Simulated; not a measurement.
**Structure relaxation of PbIBr**

These are results of an electronic-structure code, DFT PBE, scalar-relativistic, plane waves, PAW, not measurements. Cutoff 420 eV, Γ-centred k mesh, Gaussian smearing, no spin polarisation in the final step.

PbIBr was placed on the sites of a reported KZnP cell (P6_3/mmc, No. 194), with Pb in place of K, I in place of Zn, Br in place of P, at a guessed volume.

```yaml
crystal:
  lattice:
    - [4.72023, 0.00000, 0.00000]
    - [-2.36011, 4.08784, 0.00000]
    - [0.00000, 0.00000, 11.70248]
  atoms:
    - { symbol: Pb, position: [0.00000, 0.00000, 0.00000] }
    - { symbol: Pb, position: [0.00000, 0.00000, 0.50000] }
    - { symbol: I, position: [0.33333, 0.66667, 0.75000] }
    - { symbol: I, position: [0.66667, 0.33333, 0.25000] }
    - { symbol: Br, position: [0.33333, 0.66667, 0.25000] }
    - { symbol: Br, position: [0.66667, 0.33333, 0.75000] }
```

Cell and atoms relax at zero pressure; the relaxation can't lower the symmetry of the start. After a coarse first stage the cell is made exact in the group found at 0.06 Å.

The zero of energy is the elements' standard structures at the same level; no fitted shifts are applied.

What does it relax into?

It keeps P6_3/mmc (No. 194), but not the shape of the type it started on. Conventional cell: a = 5.603 Å, c = 7.484 Å. Around Pb lie 6 Br at 3.74 Å, 6 I at 3.74 Å and 2 Pb at 3.74 Å; I is coordinated by 3 Br at 3.23 Å, 6 Pb at 3.74 Å and 2 Br at 3.74 Å; Br has 3 I at 3.23 Å, 6 Pb at 3.74 Å and 2 I at 3.74 Å.

```cif
data_structure
_symmetry_space_group_name_H-M 'P6_3/mmc'
_symmetry_Int_Tables_number 194
_cell_length_a 5.6029
_cell_length_b 5.6029
_cell_length_c 7.4839
_cell_angle_alpha 90.000
_cell_angle_beta 90.000
_cell_angle_gamma 120.000
_cell_volume 203.46
loop_
_atom_site_label
_atom_site_type_symbol
_atom_site_symmetry_multiplicity
_atom_site_Wyckoff_symbol
_atom_site_fract_x
_atom_site_fract_y
_atom_site_fract_z
_atom_site_occupancy
Pb1 Pb 2 a 0.00000 0.00000 0.00000 1
I1 I 2 d 0.33333 0.66667 0.75000 1
Br1 Br 2 c 0.33333 0.66667 0.25000 1
```

What are its volume, energy, density and gap?

The volume per atom is 33.91 Å³. The density is 6.76 g/cm³, the energy over the elements is -0.11 eV/atom and the gap on the 12×12×6 mesh is 0 eV (a metal).

The final run used a 12×12×6 mesh on its 6-atom cell and 0.10 eV smearing. For metals, differences of a few meV/atom aren't resolved. Spin–orbit coupling is left out. Symmetry constrained the relaxation, so the result can be a saddle point.

Cost: 3 runs of about 4.5 core-minutes in all, on Arm Neoverse V1 (shared hosts).